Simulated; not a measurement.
# Cu/SrO/Cu: conductance against the thickness of the layer

How fast does the current through Cu/SrO/Cu fall with each added layer? Both electrodes are Cu fcc(001) sqrt2 x sqrt2; the barrier is SrO rock salt(001) (non-polar). In the first transport cell, after relaxation, the nearest pair of electrode and barrier is Cu–Sr at 3.62 Å, at a slant, at the lower face and Cu–Sr at 3.62 Å, at a slant, at the upper one. All share a net of side 3.63 Å, which strains the lower electrode by +0.0 % and the barrier by -1.3 %, against typed lattice constants near PBE's. The first steps treat the bulk electrodes alone.

Program: an electronic-structure code. Level of theory: PBE DFT, plane waves, PAW files, in the first sound run; inputs show where later runs differ. Results are calculated unless marked as measured.

### 1. Starting point

Symmetry: Fm-3m, No. 225, cubic system. Conventional cell: a = 3.630 Å, b = 3.630 Å, c = 3.630 Å, α = 90.00°, β = 90.00°, γ = 90.00°. Nearest to Cu lie 12 Cu at 2.57 Å.

### 2. Layer spacing of the electrode

The electrode is held to the junction's net and relaxed along the normal; its spacing is used for the ideal lead layers.

input.yaml reads:

```yaml
crystal:
  lattice:
    - [3.63, 0.0, 0.0]
    - [0.0, 3.63, 0.0]
    - [0.0, 0.0, 3.63]
  atoms:
    - { symbol: Cu, position: [0.0, 0.0, 0.0] }
    - { symbol: Cu, position: [0.5, 0.5, 0.0] }
    - { symbol: Cu, position: [0.5, 0.0, 0.5] }
    - { symbol: Cu, position: [0.0, 0.5, 0.5] }
kpoints:
  mp_grid: { grid: [10, 10, 9] }
scf:
  occupations: { method: fermi_dirac, width: 0.1 }
  max_iter: 150
hamiltonian:
  xc: pbe
relax:
  f_tol: 0.01
  max_steps: 40
  cell: { fix: [a, b, angles] }
```

Launch:

```console
> dft run input.yaml --threads 8 --pin off --max-ram 24576MiB --backend cpu --events-out ev --progress --plain --runs-dir out
```

Numbers of over 12 decimals in the logs are rounded to 6 here.

Log:

```text
Warning: crystal.symmetry: narrowed to the stabiliser of the fixed cell quantities (relax.cell.fix) — unitary ops 192 → 64. The narrowing is safe, since a smaller group never makes results wrong: the run goes on under it, on as many k-points as the starting group would need, or more. Excluded: 128 operations that would move a fixed cell quantity at a test strain (relax.cell.fix fixes a, b, alpha, beta, gamma). The cell can leave their symmetry as it relaxes.
Engine: dft, x86_64-unknown-linux-gnu
Pseudopotentials: kind: paw
Pseudopotential: Cu, paw, valence charge 19, recommended cutoff 420 eV (normal), Cu.paw
Functional definition: PBE
  parameter kappa = 0.804
  parameter beta = 0.066725
  exchange = pbe_x(kappa = kappa, mu = beta*pi^2/3)
  correlation = pbe_c(beta = beta)
Crystal: 4 atoms, lattice volume = 47.832 Å³
Basis set: ecut = 420 eV, 925 PW (Γ), exchange–correlation on 50×50×50 points (8 copies of the dense FFT grid, shifted against one another)
Bands: 46, of which v1, the nominal top of the filled ones, is band 38 counted from 1 (37 counted from 0)
Symmetry: 64 space group operations
k-points: 105 of 900
Non-local potential: Cu, projectors of the file, l = 0: 3, l = 1: 2, l = 2: 3, l = 3: 1
PAW form: soft (Blöchl's): semilocal exchange-correlation on the pseudo side does not see the compensation charge
PAW one-centre angular grid: Cu, 590 points (default); XC on 64 Gauss nodes
Initial density: superposition of atomic densities (neutral atoms: chi_scale 0, normalization atom), corrected by the library's trained network
Initial wavefunctions: pseudopotential atomic-orbital guess
Functional: x = pbe(κ = 0.804, μ = 0.219515), c = pbe(β = 0.066725)
SCF iter   1: F=—  HF=-26500.715497 eV  |F-HF|=—  |Δ(HF+E_count)|=         —  Δρ=7.60e-4  dr2=6.45e-5  ethr=1.77e-3  ⟨swp⟩=5.1  Hψ=15161  notcnv=0  defer=101
preconditioner: auto → Kerker (q_TF=auto, 2.947 Å⁻¹)  [metal: Δε(μ)=0.074 eV  Ē_g=10.393 eV  σ=0.100 eV  W_gap=0.18  n_scr=18 (ndim 8)  ℏωp=35.6 eV  f_vac=0.000  D(μ)=1.32/eV (n_scr^D=6)]
SCF iter   2: F=—  HF=-26500.715945 eV  |F-HF|=—  |Δ(HF+E_count)|=   4.48e-4  Δρ=4.23e-4  dr2=2.07e-5  ethr=8.49e-8  ⟨swp⟩=3.0  Hψ=12425  notcnv=0  defer=108
SCF iter   3: F=—  HF=-26500.715993 eV  |F-HF|=—  |Δ(HF+E_count)|=   4.79e-5  Δρ=2.35e-4  dr2=6.61e-6  ethr=2.72e-8  ⟨swp⟩=2.0  Hψ=6823  notcnv=0  defer=108
SCF iter   4: F=—  HF=-26500.716013 eV  |F-HF|=—  |Δ(HF+E_count)|=   1.97e-5  Δρ=2.47e-5  dr2=1.70e-7  ethr=8.70e-9  ⟨swp⟩=2.0  Hψ=6744  notcnv=0  defer=108
iter 5 did not close the SCF: its close was put off for the readings that it lacked (scf_convergence_deferred on its scf_iter line)
SCF iter   5: F=-26500.716013 eV  HF=-26500.716013 eV  |F-HF|=9.32e-9  |Δ(HF+E_count)|=   1.24e-7  Δρ=1.21e-5  dr2=4.65e-8  ethr=2.24e-10  ⟨swp⟩=2.2  Hψ=7013  notcnv=0  defer=108
SCF iter   6: F=-26500.716013 eV  HF=-26500.716013 eV  |F-HF|=4.15e-10  |Δ(HF+E_count)|=   9.03e-9  Δρ=2.17e-6  dr2=1.48e-9  ethr=6.12e-11  ⟨swp⟩=2.5  Hψ=14585  notcnv=0
SCF 1 converged in 6 iterations: F = -26500.716013 eV  dr2 = 1.48e-9
  greatest PAW one-centre occupation: 1.000 electrons in one spin orbital (limit 2), on the Cu atom at site 3 (counted from 0), in its partial waves of l = 0
relax step   1: F+E_penalty+E_count = -26500.71601275 eV  Δ(F+E_penalty+E_count) = +0.000e0 eV  max|allowed force component| = 4.999e-29 eV/Å  Δτ_max = 0.0000 Å  P = -0.075 GPa  Ω = 47.832 Å³  fix = [a, b, alpha, beta, gamma]  reactions: a +0.034, b +0.034 GPa  (6 SCF iters, dr2 threshold 1.00e-7 eV, accepted)
Crystal: 4 atoms, lattice volume = 47.802 Å³
Initial density: handed on by an earlier stage of this run
Initial wavefunctions: those handed on with the density
iter 1 solved again at ethr=2.30e-8 eV; its pass at ethr=3.10e-3 eV (dr2=1.74e-5 eV) is discarded
SCF iter   1: F=—  HF=-26500.716085 eV  |F-HF|=—  |Δ(HF+E_count)|=         —  Δρ=2.45e-4  dr2=1.82e-5  ethr=2.30e-8  ⟨swp⟩=2.1  Hψ=19096  notcnv=0
preconditioner: auto → Kerker (q_TF=auto, 2.947 Å⁻¹)  [metal: Δε(μ)=0.072 eV  Ē_g=10.399 eV  σ=0.100 eV  W_gap=0.17  n_scr=18 (ndim 8)  ℏωp=35.6 eV  f_vac=0.000  D(μ)=1.31/eV (n_scr^D=6)]
SCF iter   2: F=—  HF=-26500.716082 eV  |F-HF|=—  |Δ(HF+E_count)|=   3.30e-6  Δρ=5.60e-5  dr2=1.28e-6  ethr=2.30e-8  ⟨swp⟩=2.2  Hψ=6621  notcnv=0
SCF iter   3: F=—  HF=-26500.716081 eV  |F-HF|=—  |Δ(HF+E_count)|=   5.69e-7  Δρ=4.06e-5  dr2=6.63e-7  ethr=1.68e-9  ⟨swp⟩=2.2  Hψ=7266  notcnv=0
iter 4 did not close the SCF: its close was put off for the readings that it lacked (scf_convergence_deferred on its scf_iter line)
SCF iter   4: F=-26500.716081 eV  HF=-26500.716081 eV  |F-HF|=2.04e-8  |Δ(HF+E_count)|=   1.12e-7  Δρ=8.70e-6  dr2=1.49e-8  ethr=8.72e-10  ⟨swp⟩=2.1  Hψ=6139  notcnv=0
iter 5 did not close the SCF: its close was put off for the readings that it lacked (scf_convergence_deferred on its scf_iter line)
SCF iter   5: F=-26500.716081 eV  HF=-26500.716081 eV  |F-HF|=1.53e-10  |Δ(HF+E_count)|=   3.12e-8  Δρ=1.99e-6  dr2=1.53e-9  ethr=1.96e-11  ⟨swp⟩=2.0  Hψ=8840  notcnv=0
SCF iter   6: F=-26500.716081 eV  HF=-26500.716081 eV  |F-HF|=5.46e-11  |Δ(HF+E_count)|=  2.15e-10  Δρ=3.99e-7  dr2=4.23e-11  ethr=2.01e-12  ⟨swp⟩=1.5  Hψ=12152  notcnv=0
SCF 2 converged in 6 iterations: F = -26500.716081 eV  dr2 = 4.23e-11
relax step   2: F+E_penalty+E_count = -26500.71608141 eV  Δ(F+E_penalty+E_count) = -6.866e-5 eV  max|allowed force component| = 3.180e-29 eV/Å  Δτ_max = 0.0000 Å  P = +0.013 GPa  Ω = 47.802 Å³  energy of the carried Pulay correction = +2.319e-5 eV  fix = [a, b, alpha, beta, gamma]  reactions: a +0.110, b +0.110 GPa  (6 SCF iters, dr2 threshold 2.18e-7 eV, accepted)
Crystal: 4 atoms, lattice volume = 47.753 Å³
iter 1 solved again at ethr=5.83e-8 eV; its pass at ethr=3.10e-3 eV (dr2=4.43e-5 eV) is discarded
SCF iter   1: F=—  HF=-26500.716155 eV  |F-HF|=—  |Δ(HF+E_count)|=         —  Δρ=3.90e-4  dr2=4.61e-5  ethr=5.83e-8  ⟨swp⟩=2.1  Hψ=18708  notcnv=0
preconditioner: auto → Kerker (q_TF=auto, 2.948 Å⁻¹)  [metal: Δε(μ)=0.068 eV  Ē_g=10.406 eV  σ=0.100 eV  W_gap=0.16  n_scr=18 (ndim 8)  ℏωp=35.6 eV  f_vac=0.000  D(μ)=1.31/eV (n_scr^D=6)]
SCF iter   2: F=—  HF=-26500.716147 eV  |F-HF|=—  |Δ(HF+E_count)|=   8.42e-6  Δρ=8.83e-5  dr2=3.19e-6  ethr=5.83e-8  ⟨swp⟩=2.2  Hψ=6630  notcnv=0
SCF iter   3: F=—  HF=-26500.716146 eV  |F-HF|=—  |Δ(HF+E_count)|=   1.41e-6  Δρ=6.36e-5  dr2=1.64e-6  ethr=4.20e-9  ⟨swp⟩=2.2  Hψ=7229  notcnv=0
SCF iter   4: F=—  HF=-26500.716145 eV  |F-HF|=—  |Δ(HF+E_count)|=   2.66e-7  Δρ=1.41e-5  dr2=3.95e-8  ethr=2.16e-9  ⟨swp⟩=2.1  Hψ=6184  notcnv=0
iter 5 did not close the SCF: its close was put off for the readings that it lacked (scf_convergence_deferred on its scf_iter line)
SCF iter   5: F=-26500.716145 eV  HF=-26500.716145 eV  |F-HF|=3.02e-10  |Δ(HF+E_count)|=   7.80e-8  Δρ=3.19e-6  dr2=3.96e-9  ethr=5.20e-11  ⟨swp⟩=2.0  Hψ=8840  notcnv=0
SCF iter   6: F=-26500.716145 eV  HF=-26500.716145 eV  |F-HF|=1.13e-10  |Δ(HF+E_count)|=  5.64e-10  Δρ=6.65e-7  dr2=1.21e-10  ethr=5.21e-12  ⟨swp⟩=2.0  Hψ=14978  notcnv=0
SCF 3 converged in 6 iterations: F = -26500.716145 eV  dr2 = 1.21e-10
relax step   3: F+E_penalty+E_count = -26500.71614548 eV  Δ(F+E_penalty+E_count) = -6.407e-5 eV  max|allowed force component| = 2.586e-29 eV/Å  Δτ_max = 0.0000 Å  P = +0.155 GPa  Ω = 47.753 Å³  energy of the carried Pulay correction = +6.001e-5 eV  fix = [a, b, alpha, beta, gamma]  reactions: a +0.232, b +0.232 GPa  (6 SCF iters, dr2 threshold 8.19e-8 eV, accepted)
Initial wavefunctions: pseudopotential atomic-orbital guess (no wavefunctions were taken with the density)
iter 1 solved again at ethr=5.97e-10 eV; its pass at ethr=3.10e-3 eV (dr2=4.54e-7 eV) is discarded
SCF iter   1: F=—  HF=-26500.716090 eV  |F-HF|=—  |Δ(HF+E_count)|=         —  Δρ=4.87e-6  dr2=1.54e-9  ethr=5.97e-10  ⟨swp⟩=4.3  Hψ=32871  notcnv=0
preconditioner: auto → Kerker (q_TF=auto, 2.948 Å⁻¹)  [metal: Δε(μ)=0.068 eV  Ē_g=10.408 eV  σ=0.100 eV  W_gap=0.16  n_scr=18 (ndim 8)  ℏωp=35.6 eV  f_vac=0.000  D(μ)=1.31/eV (n_scr^D=6)]
SCF iter   2: F=—  HF=-26500.716089 eV  |F-HF|=—  |Δ(HF+E_count)|=   3.95e-7  Δρ=4.20e-6  dr2=4.59e-9  ethr=2.02e-12  ⟨swp⟩=2.2  Hψ=8968  notcnv=0
SCF iter   3: F=—  HF=-26500.716089 eV  |F-HF|=—  |Δ(HF+E_count)|=  2.00e-10  Δρ=1.59e-6  dr2=6.84e-10  ethr=2.02e-12  ⟨swp⟩=2.1  Hψ=6220  notcnv=0
SCF iter   4: F=—  HF=-26500.716089 eV  |F-HF|=—  |Δ(HF+E_count)|=  1.56e-10  Δρ=6.44e-7  dr2=1.06e-10  ethr=1.00e-12  ⟨swp⟩=2.0  Hψ=7020  notcnv=0
iter 5 did not close the SCF: its close was put off for the readings that it lacked (scf_convergence_deferred on its scf_iter line)
SCF iter   5: F=-26500.716089 eV  HF=-26500.716089 eV  |F-HF|=1.09e-11  |Δ(HF+E_count)|=  7.28e-12  Δρ=2.20e-7  dr2=1.38e-11  ethr=1.00e-12  ⟨swp⟩=1.0  Hψ=4830  notcnv=0
iter 6 did not close the SCF: its close was put off for the readings that it lacked (scf_convergence_deferred on its scf_iter line)
SCF iter   6: F=-26500.716089 eV  HF=-26500.716089 eV  |F-HF|=7.28e-12  |Δ(HF+E_count)|=    0.00e0  Δρ=3.86e-8  dr2=5.16e-13  ethr=1.00e-12  ⟨swp⟩=1.0  Hψ=4830  notcnv=0
iter 7 did not close the SCF: its close was put off for the readings that it lacked (scf_convergence_deferred on its scf_iter line)
SCF iter   7: F=-26500.716089 eV  HF=-26500.716089 eV  |F-HF|=7.28e-12  |Δ(HF+E_count)|=    0.00e0  Δρ=3.49e-9  dr2=4.56e-15  ethr=1.00e-12  ⟨swp⟩=1.0  Hψ=4830  notcnv=0
iter 8 did not close the SCF: its close was put off for the readings that it lacked (scf_convergence_deferred on its scf_iter line)
SCF iter   8: F=-26500.716089 eV  HF=-26500.716089 eV  |F-HF|=1.82e-11  |Δ(HF+E_count)|=  3.64e-12  Δρ=4.43e-10  dr2=4.22e-17  ethr=1.00e-12  ⟨swp⟩=1.0  Hψ=4830  notcnv=0
SCF iter   9: F=-26500.716089 eV  HF=-26500.716089 eV  |F-HF|=1.09e-11  |Δ(HF+E_count)|=  3.64e-12  Δρ=8.21e-11  dr2=1.54e-18  ethr=1.00e-12  ⟨swp⟩=1.2  Hψ=10335  notcnv=0
SCF 4 converged in 9 iterations: F = -26500.716089 eV  dr2 = 1.54e-18
relax step   4: F+E_penalty+E_count = -26500.71608945 eV  Δ(F+E_penalty+E_count) = +5.603e-5 eV  max|allowed force component| = 1.233e-29 eV/Å  Δτ_max = 0.0000 Å  P = +0.157 GPa  Ω = 47.753 Å³  fix = [a, b, alpha, beta, gamma]  reactions: a +0.233, b +0.233 GPa  stress off target by 3.92e-3 GPa on what of the cell is left free  SCF on the basis re-selected at this cell (its energy is not comparable with the rows above)  (9 SCF iters)
basis re-selected at this cell: Δ(F+E_penalty+E_count) = +5.603e-5 eV, ΔP = +0.002 GPa vs the last step (what re-selecting the basis moved, of the pressure what is left beyond the Pulay correction that the steps carried, after the strain that the cell walked since its last selection, with what the two solves' SCF thresholds leave and, on support functions, any second-order correction that the steps lacked; it is no m [...]
SCF converged after 9 iterations
Free energy (F): -26500.716089 eV
Harris-Foulkes:  -26500.716089 eV  (|F-HF|=1.09e-11)
Internal energy: -26500.673780 eV  (E = F + TS)
E sigma→0 (E₀):  -26500.694935 eV
Entropy (-TS):   -0.042309 eV (-10.577 meV/atom)
Fermi energy:    16.555115 eV
--- Per-component energies (eV) ---
  E_band       = -1453.080799
  E_kinetic    = 1199.190622
  E_local      = -16279.879714  (includes V_loc(G=0)·N_el)
  E_nonlocal   = 1559.242730
  E_hartree    = 7168.858658
  E_xc         = -358.001216
  E_vxc        = -461.977301  (∫ρ·V_xc dr)
  E_paw        = -6651.513677  (= ΣΔE_a)
  E_vpaw       = -1807.375510  (= ΣTr[D̂ρ^β])
  E_aug_tail   = 0.001059  (compensation charges beyond the density's cutoff)
  E_ewald      = -13138.572242
  E_smearing   = -0.042309  (= −TS)
  E_closure    = 0.000000  (closes the sum)
  Σ components = -26500.716089   (vs F -26500.716089, Δ=0.00e0)
--- Forces (eV/Å), atoms counted from 1 ---
  atom   1  Cu     0.00000000     0.00000000    -0.00000000
  atom   2  Cu     0.00000000     0.00000000    -0.00000000
  atom   3  Cu    -0.00000000    -0.00000000    -0.00000000
  atom   4  Cu     0.00000000     0.00000000     0.00000000
  max |Σ_I F_I| component: 4.54e-29 eV/Å
--- Stress (GPa, compression-positive) ---
        0.232980      -0.000000      -0.000000
       -0.000000       0.232980      -0.000000
       -0.000000      -0.000000       0.003919
  P = ⅓ Tr σ = 0.1566 GPa (1.566 kbar)
--- Relaxed structure (3 steps of the walk, 3 accepted, 1 SCFs on fresh bases) ---
  F+E_penalty+E_count = -26500.71608945 eV   max|allowed force component| = 1.233e-29 eV/Å   (the final SCF, on the basis selected at the relaxed cell)
  cell:  # Å, volume = 47.7531 Å³
    - [3.63, 0, 0]
    - [0, 3.63, 0]
    - [0, 0, 3.623998]
  atoms:
    - { symbol: Cu, position: [0, 0, 0] }
    - { symbol: Cu, position: [0.5, 0.5, 0] }
    - { symbol: Cu, position: [0.5, 0, 0.500000] }
    - { symbol: Cu, position: [0, 0.5, 0.500000] }
```

Elapsed: 7.5 s, on 8 threads of Intel Xeon Platinum 8375C at 2.90GHz (Ice Lake), shared host; peak memory 0.61 GiB.

The steps of the relaxation:

```tsv
step	energy less that of the first step (eV)	largest force component (eV/Å)	pressure (GPa)	volume (Å³)
1	0.0000	0.0000	-0.08	47.83
2	-0.0001	0.0000	0.01	47.80
3	-0.0001	0.0000	0.15	47.75
4*	-0.0001	0.0000	0.16	47.75
```

Relaxation steps marked * repeat the geometry before them on a plane-wave basis chosen anew for their cell, so energy and pressure can jump there.

```tsv
cell as run	before	after	change
a (Å)	3.630	3.630	+0.0 %
b (Å)	3.630	3.630	+0.0 %
c (Å)	3.630	3.624	-0.2 %
volume (Å³/atom)	11.96	11.94	-0.2 %
```

This step gave:

* free energy: -26500.7161 eV
* Fermi energy: 16.56 eV
* pressure: 0.1566 GPa

The cell shrank by 0.2 % in volume.

(Part 1 of 5 ends here.)

[Logs are printed without paths, hosts, clocks, repeated set-up lines and the standing remarks that a program may print on its own settings, such as how far it seeks lower states.]

[Hosts, paths, dates, database ids (printed as entryN), source tags and the programs' standing remarks are cut or masked in the printed files.]
